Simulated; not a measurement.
input.yaml

```yaml
crystal:
  lattice:
    - [0.0, 3.4850613511, 3.4850613511]
    - [3.4850613511, 0.0, 3.4850613511]
    - [3.4850613511, 3.4850613511, 0.0]
  atoms:
    - { symbol: Rb, position: [0.0, 0.0, 0.0] }
hamiltonian:
  xc: lda
  pseudopotentials:
    kind: paw
    paw:
      Rb: "pseudopotentials/Rb.paw"
basis:
  ecutwfc: 420
  fft_grid_basis: typed
kpoints:
  mp_grid: { grid: [9, 9, 9], shift: [0, 0, 0] }
magnetization:
  spin_polarized: false
scf:
  occupations: { method: fermi_dirac, width: 0.1 }
  lower_state_search: "off"
output:
  stress: true
```

Terminal output

```
Warning: the record states the generating functional pbe (its physics header spells it `PBE`), which answers neither for hamiltonian.xc's functional nor for the lda family's — results may be inconsistent (PPs are generated against a specific XC)
Engine: dft, aarch64-unknown-linux-gnu
Pseudopotentials: kind: paw
Pseudopotential: Rb, paw, valence charge 9, recommended cutoff 420 eV (normal) 
Functional definition: SPW92
  exchange = slater_x
  correlation = pw_c
Crystal: 1 atoms, lattice volume = 84.657 Å³
Basis set: ecut = 420 eV, 1639 PW (Γ)
Bands: 9, of which v1, the nominal top of the filled ones, is band 5 counted from 1 (4 counted from 0)
Symmetry: 48 space group operations
Space group: Fm-3m (ITA 225), of the structure as read, at distance tolerance 4.4e-5 Å
k-points: 35 of 729
Non-local potential: Rb, projectors of the file, l = 0: 3, l = 1: 2, l = 2: 2
PAW form: soft (Blöchl's): semilocal exchange-correlation on the pseudo side does not see the compensation charge
PAW frozen core: Rb, regenerated for the run's functional, and the local potential with it (the file was generated under x = pbe(κ = 0.804, μ = 0.2195149727645171), c = pbe(β = 0.06672455060314922))
PAW one-centre angular grid: Rb, 110 points (default); XC on 64 Gauss nodes
Initial density: superposition of atomic densities (neutral atoms: chi_scale 0, normalization atom), corrected by the library's trained network
Initial wavefunctions: pseudopotential atomic-orbital guess
Functional: x = slater, c = lda
SCF iter   1: F=—  HF=-3170.766624 eV  |F-HF|=—  |Δ(HF+E_count)|=         —  Δρ=2.65e-3  dr2=2.55e-3  ethr=1.77e-3  ⟨swp⟩=7.0  Hψ=2625  notcnv=0
SCF iter   2: F=—  HF=-3170.766522 eV  |F-HF|=—  |Δ(HF+E_count)|=   1.02e-4  Δρ=1.39e-3  dr2=8.05e-4  ethr=2.84e-5  ⟨swp⟩=2.0  Hψ=673  notcnv=0
SCF iter   3: F=—  HF=-3170.766592 eV  |F-HF|=—  |Δ(HF+E_count)|=   7.05e-5  Δρ=2.00e-4  dr2=6.41e-5  ethr=8.94e-6  ⟨swp⟩=2.1  Hψ=479  notcnv=0
SCF iter   4: F=—  HF=-3170.766624 eV  |F-HF|=—  |Δ(HF+E_count)|=   3.16e-5  Δρ=1.54e-4  dr2=2.11e-5  ethr=7.12e-7  ⟨swp⟩=2.0  Hψ=476  notcnv=0
SCF iter   5: F=—  HF=-3170.766620 eV  |F-HF|=—  |Δ(HF+E_count)|=   3.77e-6  Δρ=5.33e-5  dr2=4.17e-6  ethr=2.34e-7  ⟨swp⟩=2.0  Hψ=455  notcnv=0
SCF iter   6: F=-3170.766620 eV  HF=-3170.766620 eV  |F-HF|=5.76e-8  |Δ(HF+E_count)|=   3.25e-7  Δρ=7.56e-6  dr2=4.02e-8  ethr=1.11e-9  ⟨swp⟩=3.6  Hψ=1322  notcnv=0
SCF 1 converged in 6 iterations: F = -3170.766620 eV  dr2 = 4.02e-8
SCF converged after 6 iterations
Free energy (F): -3170.766620 eV
Harris-Foulkes:  -3170.766620 eV  (|F-HF|=5.76e-8)
Internal energy: -3170.737955 eV  (E = F + TS)
E sigma→0 (E₀):  -3170.752287 eV
Entropy (-TS):   -0.028665 eV (-28.665 meV/atom)
Fermi energy:    2.040102 eV
--- Per-component energies (eV) ---
  E_band       = -117.568574
  E_kinetic    = 190.994435
  E_local      = -698.203353  (includes V_loc(G=0)·N_el)
  E_nonlocal   = 177.972858
  E_hartree    = 192.916170
  E_xc         = -127.425104
  E_vxc        = -134.242959  (∫ρ·V_xc dr)
  E_paw        = -2523.651784  (= ΣΔE_a)
  E_vpaw       = -39.920673  (= ΣTr[D̂ρ^β])
  E_aug_tail   = -0.000002  (compensation charges beyond the density's cutoff)
  E_ewald      = -383.612434
  E_core_change = 0.271259  (= ΣΔE_core)
  E_smearing   = -0.028665  (= −TS)
  E_closure    = -0.000000  (closes the sum)
  Σ components = -3170.766620   (vs F -3170.766620, Δ=0.00e0)
--- Stress (GPa, compression-positive) ---
       -0.252571       0.000000       0.000000
        0.000000      -0.252571      -0.000000
        0.000000       0.000000      -0.252571
  P = ⅓ Tr σ = -0.2526 GPa (-2.526 kbar)
```

The run behind this needed 0.85 s (wall time) on 2 threads of Arm Neoverse V2. The host was shared, so the time is rough. The program was a development build.
